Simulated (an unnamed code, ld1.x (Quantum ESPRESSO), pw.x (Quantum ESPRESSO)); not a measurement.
# Equation-of-state test of one TM potential (iridium (Ir))

ld1.x (Quantum ESPRESSO) 7.5 input, shortened:

```
&input
   title='Ir', zed=77., rel=1, dft='PBE', iswitch=3,
   config='[Xe] 4f14 5d7 6s2 6p0'
 /
 &inputp
   pseudotype=2, tm=.true., lloc=0,
   nlcc=.true., new_core_ps=.true., rcore=1.55
 /
3
6P  2  1   0.00   0.00  3.70  3.70  0.0
5D  3  2   7.00   0.00  2.30  2.30  0.0
6S  1  0   2.00   0.00  2.50  2.50  0.0
 &test
   configts(1)='5d7 6s2 6p0'
 /
```

Atomic tests: cutoffs needed: 35 Ry and 40 Ry (the cutoffs (Ry, on a coarse ladder) from which the occupation-weighted sum of valence levels, in a spherical-Bessel basis at the reference potential, stays within 10 and 1 mRy of its value at 400 Ry); ghost test: no extra level below or beside the all-electron valence levels (p, d, s, f tested) (spherical-Bessel basis up to 400 Ry, 20 bohr box); largest excitation error: -169 meV (all-electron minus pseudo) for 5d6 6s0 6p0, out of 7 test configurations.

Crystal test: bcc Ir in pw.x 7.5, no spin, 15³ k-points, Fermi–Dirac smearing 0.01 Ry, cutoffs 50/200 Ry. The reference is all-electron LAPW (unnamed code) with the same functional, mesh and smearing; V0 and B0 come from Birch–Murnaghan fits to the pressures at five volumes. Errors are pseudo minus all-electron; Δ is the rms difference of the E(V) curves that follow from these fits, minima aligned, over ±6 % about the mean V0. Mesh and smearing are coarse, so the numbers serve the comparison and aren't converged zero-temperature values; the lattice is a test structure that the element need not adopt.

```tsv
V (Å³/atom)	P all-electron (GPa)	P pseudo (GPa)
14.401	15.87	31.52
14.780	6.56	20.46
15.159	-1.43	10.93
15.538	-8.29	2.72
15.917	-14.17	-4.34
```

All-electron: a0 = 3.113 Å (V0 = 15.09 Å³/atom), B0 = 303.1 GPa.

Pseudopotential: mean pressure error (GPa): +12.55; a0 (Å): 3.153; a0 error (%): +1.29; B0 error (%): -1.7; Δ (meV/atom): 39.2. The largest radius (3.70 bohr) exceeds half the bond length (2.55 bohr), so the spheres overlap, which is one possible source of error among others. This is a poor potential for the solid.

Problem. At the middle volume, how do free energy and pressure move when the wave cutoff is lowered (ecutrho kept at four times it)?

Solution.

| cutoff (Ry) | shift of F (meV/atom) | shift of P (GPa) |
| --- | --- | --- |
| 22 | +5770.8 | -240.17 |
| 30 | +474.2 | -35.30 |
| 40 | +4.5 | -0.55 |

The run at the middle volume (120 k-points, 6 iterations) took about 8.4 s on one core of a shared host (Neoverse-V1, 32 threads, 247 GiB, load 29).
